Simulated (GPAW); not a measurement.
# SnGe (Fm-3m) in GPAW: single point with PBE

Aim: the single point of SnGe with PBE.

Everything below comes from runs of GPAW 26.7.0. Logs are shortened: lines on timing, memory, paths and dates and some standing lists are left out, and cuts for length are marked. The log counts tension as positive stress, the text compression.

## 1. The crystal as given

Symmetry: Fm-3m, No. 225, cubic system. The conventional cell has a = 5.802 Å, b = 5.802 Å, c = 5.802 Å, α = 90.00°, β = 90.00°, γ = 90.00°. Sn (site symmetry m-3m) has 6 Ge at 2.90 Å as nearest neighbours. Ge (site symmetry m-3m) is surrounded by 6 Sn at 2.90 Å.

The cell was built by a generator and needn't be a form met in nature.

## 2. Single point, PBE

SnGe.xyz reads:

```xyz
2
Lattice="0.0000000000 2.9011000000 2.9011000000 2.9011000000 0.0000000000 2.9011000000 2.9011000000 2.9011000000 0.0000000000" Properties=species:S:1:pos:R:3 pbc="T T T"
Sn     2.9011000000      2.9011000000      2.9011000000
Ge     0.0000000000      0.0000000000      0.0000000000
```

Potentials or basis: GPAW PAW data sets (gpaw-data 1.2.1), pw.

Run with:

```sh
> OMP_NUM_THREADS=1 gpaw run SnGe.xyz -p 'mode=PW(600),xc=PBE,kpts={size:(8,8,8),gamma:True},occupations={name:fermi-dirac,width:0.05},nbands=18,convergence={density:1e-05,energy:1e-05},maxiter=150,txt=gpaw.txt' --properties efs -w gs.gpw
```

The program printed:

```text
__  _  _
 | _ |_)|_||  |
 |__||  | ||/\| - 26.7.0

Input parameters:
  mode=PW(ecut=600.0),
  convergence={'density': 1e-05, 'energy': 1e-05},
  kpts=MonkhorstPack(size=[8, 8, 8], gamma=True),
  maxiter=150,
  nbands=18,
  occupations=Occupations(name='fermi-dirac', width=0.05),
  xc=XC(name='PBE')

Diagonalizing LCAO Hamiltonian
Converting LCAO to pw mode

                Sn

       Ge

Atoms  # Å, Bohr magnetons
|   | symbol |        x |        y |        z |    initial magnetic moments |
|---|--------|----------|----------|----------|-----------------------------|
| 0 |     Sn | 2.901100 | 2.901100 | 2.901100 | ( 0.0000,  0.0000,  0.0000) |
| 1 |     Ge | 0.000000 | 0.000000 | 0.000000 | ( 0.0000,  0.0000,  0.0000) |

Unit cell  # Å
| periodic |        x |        y |        z |  lengths |    angles |
|----------|----------|----------|----------|----------|-----------|
|      yes | 0.000000 | 2.901100 | 2.901100 | 4.102775 | 60.000000 |
|      yes | 2.901100 | 0.000000 | 2.901100 | 4.102775 | 60.000000 |
|      yes | 2.901100 | 2.901100 | 0.000000 | 4.102775 | 60.000000 |

Number of symmetries: 48
Symmetry operations  # r_c * U_cc + t_c -> r_c
|    | kind |            matrix            |
|----|------|------------------------------|
|  0 |  σ   |  1, 0, 0,  1, 0,-1,  1,-1, 0 |
|  1 |  C2  |  1, 0, 0,  1,-1, 0,  1, 0,-1 |
|  2 |  E   |  1, 0, 0,  0, 1, 0,  0, 0, 1 |
|  3 |  σ   |  1, 0, 0,  0, 0, 1,  0, 1, 0 |
|  4 |  C4  |  1, 0,-1,  1, 0, 0,  1,-1, 0 |
|  5 |  S6  |  1, 0,-1,  1,-1, 0,  1, 0, 0 |
|  6 |  σ   |  1, 0,-1,  0, 1,-1,  0, 0,-1 |
|  7 |  C3  |  1, 0,-1,  0, 0,-1,  0, 1,-1 |
|  8 |  S6  |  1,-1, 0,  1, 0, 0,  1, 0,-1 |
|  9 |  C4  |  1,-1, 0,  1, 0,-1,  1, 0, 0 |
| 10 |  C3  |  1,-1, 0,  0,-1, 1,  0,-1, 0 |
| 11 |  σ   |  1,-1, 0,  0,-1, 0,  0,-1, 1 |
| 12 |  σ   |  0, 1, 0,  1, 0, 0,  0, 0, 1 |
| 13 |  C4  |  0, 1, 0,  0, 1,-1, -1, 1, 0 |
| 14 |  C3  |  0, 1, 0,  0, 0, 1,  1, 0, 0 |
| 15 |  S6  |  0, 1, 0, -1, 1, 0,  0, 1,-1 |
| 16 |  C2  |  0, 1,-1,  1, 0,-1,  0, 0,-1 |
| 17 |  σ   |  0, 1,-1,  0, 1, 0, -1, 1, 0 |
| 18 |  S4  |  0, 1,-1,  0, 0,-1,  1, 0,-1 |
| 19 |  C4  |  0, 1,-1, -1, 1, 0,  0, 1, 0 |
| 20 |  C3  |  0, 0, 1,  1, 0, 0,  0, 1, 0 |
| 21 |  σ   |  0, 0, 1,  0, 1, 0,  1, 0, 0 |
| 22 |  S6  |  0, 0, 1,  0,-1, 1, -1, 0, 1 |
| 23 |  C4  |  0, 0, 1, -1, 0, 1,  0,-1, 1 |
| 24 |  S4  |  0, 0,-1,  1, 0,-1,  0, 1,-1 |
| 25 |  C3  |  0, 0,-1,  0, 1,-1,  1, 0,-1 |
| 26 |  C2  |  0, 0,-1,  0,-1, 0, -1, 0, 0 |
| 27 |  S6  |  0, 0,-1, -1, 0, 0,  0,-1, 0 |
| 28 |  S4  |  0,-1, 1,  1,-1, 0,  0,-1, 0 |
| 29 |  C4  |  0,-1, 1,  0, 0, 1, -1, 0, 1 |
| 30 |  C2  |  0,-1, 1,  0,-1, 0,  1,-1, 0 |
| 31 |  σ   |  0,-1, 1, -1, 0, 1,  0, 0, 1 |
| 32 |  C3  |  0,-1, 0,  1,-1, 0,  0,-1, 1 |
| 33 |  S6  |  0,-1, 0,  0, 0,-1, -1, 0, 0 |
| 34 |  S4  |  0,-1, 0,  0,-1, 1,  1,-1, 0 |
| 35 |  C2  |  0,-1, 0, -1, 0, 0,  0, 0,-1 |
| 36 |  C2  | -1, 1, 0,  0, 1, 0,  0, 1,-1 |
| 37 |  S6  | -1, 1, 0,  0, 1,-1,  0, 1, 0 |
| 38 |  S4  | -1, 1, 0, -1, 0, 1, -1, 0, 0 |
| 39 |  C3  | -1, 1, 0, -1, 0, 0, -1, 0, 1 |
| 40 |  S6  | -1, 0, 1,  0, 0, 1,  0,-1, 1 |
| 41 |  C2  | -1, 0, 1,  0,-1, 1,  0, 0, 1 |
| 42 |  C3  | -1, 0, 1, -1, 1, 0, -1, 0, 0 |
| 43 |  S4  | -1, 0, 1, -1, 0, 0, -1, 1, 0 |
| 44 |  C2  | -1, 0, 0,  0, 0,-1,  0,-1, 0 |
| 45 |  i   | -1, 0, 0,  0,-1, 0,  0, 0,-1 |
| 46 |  σ   | -1, 0, 0, -1, 1, 0, -1, 0, 1 |
| 47 |  C2  | -1, 0, 0, -1, 0, 1, -1, 1, 0 |

BZ-sampling:
  Number of BZ points: 512
  Number of IBZ points: 29

  Monkhorst-Pack size: [8, 8, 8]
  Monkhorst-Pack shift: [0.0625, 0.0625, 0.0625]

K-points  # in reciprocal-cell coordinates
|     |                                coordinates |     weight |
|-----|--------------------------------------------|------------|
|   0 | (  0.00000000,   0.00000000,   0.00000000) | 0.00195312 |
|   1 | (  0.12500000,   0.12500000,   0.00000000) | 0.01171875 |
|   2 | (  0.12500000,   0.12500000,   0.12500000) | 0.01562500 |
|   3 | (  0.25000000,   0.12500000,   0.12500000) | 0.02343750 |
|   4 | (  0.25000000,   0.25000000,   0.00000000) | 0.01171875 |
|   5 | (  0.25000000,   0.25000000,   0.12500000) | 0.04687500 |
|   6 | (  0.25000000,   0.25000000,   0.25000000) | 0.01562500 |
|   7 | (  0.37500000,   0.25000000,  -0.37500000) | 0.04687500 |
|   8 | (  0.37500000,   0.25000000,   0.12500000) | 0.04687500 |
|   9 | (  0.37500000,   0.25000000,   0.25000000) | 0.04687500 |
| ... |                                            |            |
|  28 | (  0.50000000,   0.50000000,   0.50000000) | 0.00781250 |

Plane wave coefficients: 1660
Cutoff: 600.0 eV

Spin-components: 1 (collinear spins)
Bands:           18
Projectors:      11
Spin-degeneracy: 2
Datatype:        complex128

Parallelization:
  kpt:    1
  domain: 1
  band:   1

Density:
  Valence electrons: 18.0
  Components: 1
  Grid points: [24 24 24]
  Charge: 0.0  # |e|

Potential:
  Grid points: [24 24 24]

species:
  Sn:
    name:    Tin
    Z:       50.0
    valence: 14
    core:    36
    charge:  0.0  # [|e|]
    compensation charges:
      type: gauss
      rc: 0.38  # [Å]
      lmax: 2
    cutoffs:
      filter: 2.23  # [Å]
      core: 2.35  # [Å]
    projectors
    | kind |    occ | energy [eV] | rcut [Å] |
    |------|--------|-------------|----------|
    |   5s |  2.000 |     -10.538 |    1.201 |
    |   5p |  2.000 |      -3.696 |    1.270 |
    |   4d | 10.000 |     -25.845 |    1.185 |
    |    s |        |      16.674 |    1.201 |
    |    p |        |      23.515 |    1.270 |
    |    d |        |       1.367 |    1.185 |

    Using partial waves for Sn as LCAO basis

  Ge:
    name:    Germanium
    Z:       32.0
    valence: 4
    core:    28
    charge:  0.0  # [|e|]
    compensation charges:
      type: gauss
      rc: 0.32  # [Å]
      lmax: 2
    cutoffs:
      filter: 1.77  # [Å]
      core: 3.42  # [Å]
    projectors
    | kind |    occ | energy [eV] | rcut [Å] |
    |------|--------|-------------|----------|
    |   4s |  2.000 |     -11.726 |    1.005 |
    |   4p |  2.000 |      -3.896 |    1.005 |
    |    s |        |      15.485 |    1.005 |
    |    p |        |      23.315 |    1.005 |
    |    d |        |       0.000 |    1.005 |

    Using partial waves for Ge as LCAO basis

Reference energy: -225108.331160  # eV

eigensolver:
  PPCG
  Converge bands: occupied
  niter=2

density mixing:
  MSR1-Mixer
  Pratt-step length: 0.05
  Maximum mixing coefficient: 0.75
  Old densities: 10
  SVD Regularization: 0.005
  Good broyden scale: 1.0
  Trust region scale: 1.0
  Backstep threshold: 4.0
  History deletion threshold: 6.0
  Fourier metric: weight=20.0, sigma=0.015

occupation numbers:
  Fermi-Dirac:
    width: 0.0500  # eV

poisson solver:
  ecut: 4800.0  # eV

xc functional:
  name: PBE with 2 nearest neighbor stencil

convergence criteria:
- Maximum integral of absolute [dens]ity change: 1e-05 electrons / valence electron
- Maximum [total energy] change in last 3 cyles: 1e-05 eV / valence electron
- Maximum integral of absolute [eigenst]ate change: 4e-08 eV^2 / valence electron
maximum number of iterations: 150

SCF iterations
|iter     | |      energy | eigst |  dens |
|---------|-|-------------|-------|-------|
|iter:   1| |   -8.286354 | -0.13 |       |
|iter:   2| |   -8.283256 | -2.63 | -1.48 |
|iter:   3| |   -8.268875 | -2.55 | -1.51 |
|iter:   4| |   -8.269952 | -3.59 | -2.11 |
|iter:   5| |   -8.270085 | -4.83 | -2.77 |
|iter:   6| |   -8.270093c| -6.20 | -3.36 |
|iter:   7| |   -8.270094c| -7.31 | -4.20 |
|iter:   8| |   -8.270094c| -7.71c| -4.77 |
|iter:   9| |   -8.270094c| -8.24c| -5.96c|

Converged in 9 steps
Energy contributions relative to reference atoms: (reference = -225108.331160)

Energy contributions:
  Kinetic:          11.512141
  Coulomb:         -10.707268
  Zero:             -0.006760
  External:          0.000000
  Xc:               -9.065681
  Entropy:          -0.005052
  Spinorbit:         0.000000
  ----------------------------
  Free energy:      -8.272620
  Extrapolated:     -8.270094

dipole moment: (-18.980351, -18.980351, -18.980351)  # |e|*Ang

Fermi level: 6.483
Eigenvalues  # (at kpt = [0.000, 0.000, 0.000])
| band index |      eig [eV] | occ [0-2] |
|------------|---------------|-----------|
|          0 |       -14.766 |     2.000 |
|          1 |       -14.766 |     2.000 |
|          2 |       -14.751 |     2.000 |
|          3 |       -14.751 |     2.000 |
|          4 |       -14.751 |     2.000 |
|          5 |        -4.994 |     2.000 |
|          6 |         5.727 |     2.000 |
|          7 |         6.793 |     0.004 |
|          8 |         6.793 |     0.004 |
|          9 |         6.793 |     0.004 |
|         10 |        12.593 |     0.000 |
|         11 |        12.593 |     0.000 |
|         12 |        12.593 |     0.000 |
|         13 |        12.966 |     0.000 |
|         14 |        12.966 |     0.000 |
|        ... |               |           |
|         17 |        15.885 |     0.000 |

No gap
No difference between direct/indirect transitions

Forces  # eV/Ang
|       x |       y |       z |
|---------|---------|---------|
| 0.00000 | 0.00000 | 0.00000 |  # Sn   0
| 0.00000 | 0.00000 | 0.00000 |  # Ge   1

Stress tensor  # eV/Ang^3
|         x |         y |         z |
|-----------|-----------|-----------|
|  0.001604 |  0.000000 | -0.000000 |
|  0.000000 |  0.001604 | -0.000000 |
| -0.000000 | -0.000000 |  0.001604 |

# Writing to gs.gpw (mode='')
```

Run time: 14 s. Hardware: 1 thread of Arm Neoverse V2, shared host; peak memory 0.16 GiB.

What came out:

```yaml
Free_energy: -8.2726 eV
Pressure: -0.3 GPa
Band_gap_on_the_k_mesh: none (metal or under the smearing width)
```

## 3. For comparison

An earlier run on the cell as given: functional PBE; potentials or basis GPAW PAW data sets (gpaw-data 1.2.1); cutoff 600 eV; basis pw; k mesh 8 × 8 × 8; occupations fermi-dirac, width 0.05 eV; no spin polarisation.

* Pressure: -0.3 GPa
* Band gap on the k mesh: none (metal or under the smearing width)
